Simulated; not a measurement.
## SnS2: 33S nuclear quadrupole resonance

Cell: an entry of the Crystallography Open Database (COD), ions relaxed with PBE at fixed cell.

```yaml
crystal:
  lattice:
    - [3.60500, 0.00000, 0.00000]
    - [-1.80250, 3.12202, 0.00000]
    - [0.00000, 0.00000, 5.46000]
  atoms:
    - { symbol: Sn, position: [0.00000, 0.00000, 0.00000] }
    - { symbol: S, position: [0.66667, 0.33333, 0.72870] }
    - { symbol: S, position: [0.33333, 0.66667, 0.27130] }
```

Atom numbers follow the list; atoms alike are taken as one site, whose name carries the number of the first.

The numbers come from a DFT calculation (LDA, plane waves and PAW, scalar-relativistic, 420 eV cutoff, Γ-centred 14×14×8 k-points, Fermi–Dirac smearing 0.02 eV).

33S: I = 3/2, Q = -69.40 mb (year-2017 value). Static lattice, zero field.

Question: Predict the zero-field 33S lines of each site.

Answer: For I = 3/2 there is one line, ν = (|C_Q|/2)(1 + η²/3)^½.

```csv
site,atoms,V_zz (10²¹ V/m²),C_Q (MHz),η,line frequencies (MHz)
S,"2, 3",-3.46,5.80,0.00,2.90
```

An axis of threefold or higher order runs through S, so V_zz lies along it and η is zero.

Without spin–orbit coupling (the program notes it for Sn) the gradients can shift by some per cent, and by up to a factor of two, as the program warns.

The run behind this (3 atoms in its input) took 7.8 s of wall time on one thread of Intel Xeon 6975P-C (Granite Rapids), with a peak memory of 0.52 GiB. Launch command: `dft run input.yaml --threads 1 --pin off --max-ram 3072MiB --backend cpu --events-out ev --progress --plain --runs-dir out`. The host was shared with other jobs. The program was a development build.
